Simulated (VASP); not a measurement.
# GaN in VASP: single point with r2SCAN+rVV10

Aim: the single point of GaN with r2SCAN+rVV10.

Everything below comes from runs of VASP 6.6.1. Logs are shortened: lines on timing, memory, paths and dates and some standing lists are left out, and cuts for length are marked.

## 1. The slab as given

The cell holds a slab with vacuum, 2 atoms: a = 3.238 Å, b = 3.238 Å, c = 21.560 Å, α = 90.00°, β = 90.00°, γ = 120.00°.

The cell was built by a generator and needn't be a form met in nature.

## 2. Single point, r2SCAN+rVV10

POSCAR

```
GaN
1.0
    3.2384901340      0.0000000000      0.0000000000
   -1.6192450670      2.8046147259      0.0000000000
    0.0000000000      0.0000000000     21.5600000000
Ga N
1 1
Direct
    0.3333333333      0.6666666667      0.6542400182
    0.0000000000      0.0000000000      0.6546255316
```

INCAR.step1

```
SYSTEM = GaN
PREC = Accurate
ENCUT = 520
ISMEAR = 0
SIGMA = 0.04
LREAL = .FALSE.
LASPH = .TRUE.
NELM = 100
LDIPOL = .TRUE.
IDIPOL = 3
DIPOL = 0.5 0.5 0.654
NBANDS = 16
GGA = PE
ALGO = Normal
EDIFF = 1E-4
LWAVE = .TRUE.
LCHARG = .FALSE.
```

INCAR.step2

```
SYSTEM = GaN
PREC = Accurate
ENCUT = 520
EDIFF = 1E-6
ISMEAR = 0
SIGMA = 0.04
LREAL = .FALSE.
LASPH = .TRUE.
NELM = 100
ALGO = Normal
ISIF = 2
LWAVE = .FALSE.
LCHARG = .TRUE.
LDIPOL = .TRUE.
IDIPOL = 3
DIPOL = 0.5 0.5 0.654
METAGGA = R2SCAN
LMIXTAU = .TRUE.
LUSE_VDW = .TRUE.
IVDW_NL = 2
BPARAM = 11.95
CPARAM = 0.0093
LELF = .TRUE.
LVHAR = .TRUE.
LVACPOTAV = .TRUE.
NBANDS = 16
ISTART = 1
```

KPOINTS

```
Automatic mesh
0
G
  12 12 1
  0 0 0
```

Potentials or basis: VASP PAW PBE potentials, release 64 (Ga_d, N).

Run with:

```console
> cat potpaw_PBE.64/Ga_d/POTCAR potpaw_PBE.64/N/POTCAR > POTCAR
> cp INCAR.step1 INCAR
> mpirun -np 1 vasp_std > vasp.out
> cp INCAR.step2 INCAR
> mpirun -np 1 vasp_std > vasp.out
```

OUTCAR:

```text
SYSTEM = GaN
   PREC = Accurate
   ENCUT = 520
   EDIFF = 1E-6
   ISMEAR = 0
   LREAL = .FALSE.
   LASPH = .TRUE.
   NELM = 100
   ISIF = 2
   METAGGA = R2SCAN
   IVDW_NL = 2
   BPARAM = 11.95
   ISTART = 1

 ion  position               nearest neighbor table
   1  0.333  0.667  0.654-   2 1.87   2 1.87   2 1.87
   2  0.000  0.000  0.655-   1 1.87   1 1.87   1 1.87

  LATTYP: Found a hexagonal cell.
 ALAT       =     3.2384901340
 C/A-ratio  =     6.6574234004

  Lattice vectors:

 A1 = (   3.2384901340,   0.0000000000,   0.0000000000)
 A2 = (  -1.6192450670,   2.8046147259,   0.0000000000)
 A3 = (   0.0000000000,   0.0000000000,  21.5600000000)

Analysis of symmetry for initial positions (statically):
=====================================================================
 Subroutine PRICEL returns:
 Original cell was already a primitive cell.

 Routine SETGRP: Setting up the symmetry group for a
 hexagonal supercell.

 Subroutine GETGRP returns: Found  6 space group operations
 (whereof  6 operations were pure point group operations)
 out of a pool of 24 trial point group operations.

The static configuration has the point symmetry C_3v.

Analysis of symmetry for dynamics (positions and initial velocities):
=====================================================================
 Subroutine PRICEL returns:
 Original cell was already a primitive cell.

 Routine SETGRP: Setting up the symmetry group for a
 hexagonal supercell.

 Subroutine GETGRP returns: Found  6 space group operations
 (whereof  6 operations were pure point group operations)
 out of a pool of 24 trial point group operations.

The dynamic configuration has the point symmetry C_3v.

 Subroutine INISYM returns: Found  6 space group operations
 (whereof  6 operations are pure point group operations),
 and found     1 'primitive' translations

----------------------------------------------------------------------------------------

                                     Primitive cell

  volume of cell :     195.8234

  direct lattice vectors                    reciprocal lattice vectors
     3.238490134  0.000000000  0.000000000     0.308785872  0.178277606  0.000000000
    -1.619245067  2.804614726  0.000000000     0.000000000  0.356555213  0.000000000
     0.000000000  0.000000000 21.560000000     0.000000000  0.000000000  0.046382189

  length of vectors
     3.238490134  3.238490134 21.560000000     0.356555213  0.356555213  0.046382189

  position of ions in fractional coordinates (direct lattice)
     0.333333333  0.666666667  0.654240018
     0.000000000  0.000000000  0.654625532

  ion indices of the primitive-cell ions
   primitive index   ion index
                 1           1
                 2           2

----------------------------------------------------------------------------------------

 KPOINTS: Automatic mesh

Automatic generation of k-mesh.
 Grid dimensions read from file:
 generate k-points for:   12   12    1

 Generating k-lattice:

  Cartesian coordinates                     Fractional coordinates (reciprocal lattice)
     0.025732156  0.014856467  0.000000000     0.083333333  0.000000000  0.000000000
     0.000000000  0.029712934  0.000000000     0.000000000  0.083333333  0.000000000
     0.000000000  0.000000000  0.046382189     0.000000000  0.000000000  1.000000000

  Length of vectors
     0.029712934  0.029712934  0.046382189

  Shift w.r.t. Gamma in fractional coordinates (k-lattice)
     0.000000000  0.000000000  0.000000000

 Subroutine IBZKPT returns following result:
 ===========================================

 Found     19 irreducible k-points:

 Following reciprocal coordinates:
            Coordinates               Weight
  0.000000  0.000000  0.000000      1.000000
  0.083333 -0.000000  0.000000      6.000000
  0.166667  0.000000  0.000000      6.000000
  0.250000 -0.000000  0.000000      6.000000
  0.333333 -0.000000  0.000000      6.000000
  0.416667 -0.000000  0.000000      6.000000
[... 11 lines left out ...]
  0.333333  0.250000  0.000000     12.000000
  0.333333  0.333333  0.000000      2.000000
   k-points           NKPTS =     19   k-points in BZ     NKDIM =     19   number of bands    NBANDS=     16
   number of dos      NEDOS =    301   number of ions     NIONS =      2
   total plane-waves  NPLWV =  92160
   dimension x,y,z NGX =    24 NGY =   24 NGZ =  160
   dimension x,y,z NGXF=    48 NGYF=   48 NGZF=  320
   ions per type =               1   1
   NGX,Y,Z   is equivalent  to a cutoff of  12.32, 12.32, 12.34 a.u.
   NGXF,Y,Z  is equivalent  to a cutoff of  24.64, 24.64, 24.67 a.u.
 SYSTEM =  GaN
   PREC   = accura    normal or accurate (medium, high low for compatibility)
   ISTART =      1    job   : 0-new  1-cont  2-samecut
   ICHARG =      0    charge: 1-file 2-atom 10-const
   ISPIN  =      1    spin polarized calculation?
   LNONCOLLINEAR =      F non collinear calculations
   LSORBIT =      F    spin-orbit coupling
   LASPH  =      T    aspherical Exc in radial PAW
   ENCUT  =  520.0 eV  38.22 Ry    6.18 a.u.   6.02  6.02 40.09*2*pi/ulx,y,z
   NELM   =    100;   NELMIN=  2; NELMDL=  0     # of ELM steps
   EDIFF  = 0.1E-05   stopping-criterion for ELM
   LREAL  =      F    real-space projection
   EDIFFG = 0.1E-04   stopping-criterion for IOM
   NSW    =      0    number of steps for IOM
   IBRION =     -1    ionic relax: 0-MD 1-quasi-New 2-CG
   NFREE  =      0    steps in history (QN), initial steepest desc. (CG)
   ISIF   =      2    stress and relaxation
   ISYM   =      2    0-nonsym 1-usesym 2-fastsym
   POTIM  = 0.5000    time-step for ionic-motion
   TEBEG  =    0.0;   TEEND  =   0.0 temperature during run
   PSTRESS=    0.0 pullay stress
   NELECT =      18.0000    total number of electrons
   NUPDOWN=      -1.0000    fix difference up-down
   EMIN   =  10.00;   EMAX   =-10.00  energy-range for DOS
   EFERMI =   0.00;   METHOD = LEGACY
   ISMEAR =     0;   SIGMA  =   0.04  broadening in eV -4-tet -1-fermi 0-gaus
   EFERMI_NEDOS =   21; number of points for ismear=-14 and -15
   IALGO  =     38    algorithm
   IMIX   =      4    mixing-type and parameters
     AMIX     =   0.40;   BMIX     =  1.00
     AMIX_MAG =   1.60;   BMIX_MAG =  1.00
  volume/ion in A,a.u.               =      97.91       660.74
  Fermi-wavevector in a.u.,A,eV,Ry     =   0.738829  1.396185  7.426996  0.545869
  Thomas-Fermi vector in A             =   1.832846
   LORBIT       =      0    0 simple, 1 ext, 2 COOP (PROOUT), +10 PAW based schemes
   METAGGA = R2SCAN    functional components
   LHFCALC =     F    Hartree Fock is set to
   AEXX    =    0.0000 exact exchange contribution
   IVDW_NL    =     2    kernel type
   BPARAM     =11.9500
   IVDW    =     0    specifies the selected vdW correction
   LEPSILON=     F    determine dielectric tensor
   LRPA    =     F    only Hartree local field effects (RPA)
 non-spin polarized calculation
 Gauss-broadening in eV      SIGMA  =   0.04
  energy-cutoff  :      520.00
  volume of cell :      195.82
 maximum number of plane-waves:      5352
   NGX = 13   NGY = 13   NGZ = 81

 number of electron      17.9999984 magnetization

 dipolmoment           0.000000      0.000000      0.002564 electrons x Angstroem

 Free energy of the ion-electron system (eV)
  ---------------------------------------------------
  ext. energy  EPLUGINS =         0.00000000
  ---------------------------------------------------
  free energy    TOTEN  =       -20.26641205 eV

  energy without entropy =      -20.26641205  energy(sigma->0) =      -20.26641205

 E-fermi :  -4.2016     XC(G=0):  -2.0458

 val. band max:       -4.3729295388   @ k =   0.3333   0.3333   0.0000
 cond. band min:      -1.9747685961   @ k =   0.0000   0.0000   0.0000
 fundamental gap:      2.3981609426
 Fermi energy:        -4.2015770324

 k-point     1 :       0.0000    0.0000    0.0000
  band No.  band energies     occupation
      1     -20.2101      2.00000
      2     -18.0917      2.00000
      3     -18.0916      2.00000
      4     -17.8564      2.00000
      5     -17.8564      2.00000
      6     -17.2493      2.00000
[... 8 lines left out ...]
     15       3.0207      0.00000
     16       3.4368      0.00000

 k-point     2 :       0.0833   -0.0000    0.0000
  band No.  band energies     occupation
      1     -20.1580      2.00000
      2     -18.0951      2.00000
      3     -18.0727      2.00000
      4     -17.8646      2.00000
      5     -17.8576      2.00000
      6     -17.2131      2.00000
[... 8 lines left out ...]
     15       3.1726      0.00000
     16       3.5042      0.00000

 k-point     3 :       0.1667    0.0000    0.0000
  band No.  band energies     occupation
      1     -20.0192      2.00000
      2     -18.0983      2.00000
      3     -18.0202      2.00000
      4     -17.8866      2.00000
      5     -17.8608      2.00000
      6     -17.1005      2.00000
[... 8 lines left out ...]
     15       3.6001      0.00000
     16       3.6963      0.00000

 k-point     4 :       0.2500   -0.0000    0.0000
  band No.  band energies     occupation
      1     -19.8418      2.00000
      2     -18.0880      2.00000
      3     -17.9466      2.00000
      4     -17.9160      2.00000
      5     -17.8652      2.00000
      6     -16.9005      2.00000
[... 8 lines left out ...]
     15       4.0423      0.00000
     16       4.1406      0.00000
[... 229 lines left out ...]
 k-point    17 :       0.2500    0.2500    0.0000
  band No.  band energies     occupation
      1     -19.5388      2.00000
      2     -18.0768      2.00000
      3     -17.9553      2.00000
      4     -17.8914      2.00000
      5     -17.8103      2.00000
      6     -16.1525      2.00000
[... 8 lines left out ...]
     15       5.6252      0.00000
     16       5.6714      0.00000

 k-point    18 :       0.3333    0.2500    0.0000
  band No.  band energies     occupation
      1     -19.4916      2.00000
      2     -18.0701      2.00000
      3     -17.9593      2.00000
      4     -17.8992      2.00000
      5     -17.7970      2.00000
      6     -15.9330      2.00000
[... 8 lines left out ...]
     15       6.4090      0.00000
     16       6.5966      0.00000

 k-point    19 :       0.3333    0.3333    0.0000
  band No.  band energies     occupation
      1     -19.4725      2.00000
      2     -18.0730      2.00000
      3     -17.9573      2.00000
      4     -17.9054      2.00000
      5     -17.7956      2.00000
      6     -15.8423      2.00000
[... 8 lines left out ...]
     15       7.2925      0.00000
     16       7.5123      0.00000

------------------------ aborting loop because EDIFF is reached ----------------------------------------

  FORCE on cell =-STRESS in cart. coord.  units (eV):
  Direction    XX          YY          ZZ          XY          YZ          ZX
  --------------------------------------------------------------------------------------
  -------------------------------------------------------------------------------------
  Total       -1.8611180     -1.8611180     -0.0184603      0.0000000     -0.0000000      0.0000000
  in kB      -15.2271962    -15.2271962     -0.1510379      0.0000000     -0.0000000      0.0000000
  external PRESSURE =     -10.2018101 kB  Pullay stress =       0.0000000 kB

 VOLUME and BASIS-vectors are now :
 -----------------------------------------------------------------------------
  energy-cutoff  :      520.00
  volume of cell :      195.82
      direct lattice vectors                 reciprocal lattice vectors
     3.238490134  0.000000000  0.000000000     0.308785872  0.178277606  0.000000000
    -1.619245067  2.804614726  0.000000000     0.000000000  0.356555213  0.000000000
     0.000000000  0.000000000 21.560000000     0.000000000  0.000000000  0.046382189

 POSITION                                       TOTAL-FORCE (eV/Angst)
 -----------------------------------------------------------------------------------
     -0.00000      1.86974     14.10541         0.000000     -0.000000      0.020204
      0.00000      0.00000     14.11373        -0.000000      0.000000     -0.020204
 -----------------------------------------------------------------------------------
    total drift:                               -0.000020      0.000012     -0.030999

  FREE ENERGIE OF THE ION-ELECTRON SYSTEM (eV)
  ---------------------------------------------------
  free  energy   TOTEN  =       -20.2664120529 eV

  energy  without entropy=      -20.2664120529  energy(sigma->0) =      -20.26641205

 vacuum level on the upper side and lower side of the slab         1.220         1.169
```

Run time: 5.9 min. Hardware: 1 thread of Intel Xeon Platinum 8488C (Sapphire Rapids), shared host; peak memory 0.67 GiB.

What came out:

```yaml
Free_energy: -20.2664 eV
Largest_force: 0.020 eV/Å
Band_gap_on_the_k_mesh: 2.40 eV, indirect (least direct gap 2.69 eV)
Ionisation_potential_of_the_upper_face: 5.59 eV
```

Forces in eV/Å, atoms in the order of the input:
```
Ga   0.000  0.000  0.020
N    0.000  0.000 -0.020
```

Levels at points of the mesh, in eV from the valence-band top:
```tsv
k point	band 7	band 8	band 9	band 10	band 11	band 12
(0.00, 0.00, 0.00)	-2.56	-0.29	-0.29	2.40	5.26	5.54
(0.50, 0.00, 0.00)	-6.06	-2.07	-0.34	5.16	5.58	8.72
```

Caveat: the PAW data sets were made with another functional, which shifts forces and pressure a little. r2SCAN opens gaps a little over a GGA but as a rule still falls short of measured ones.
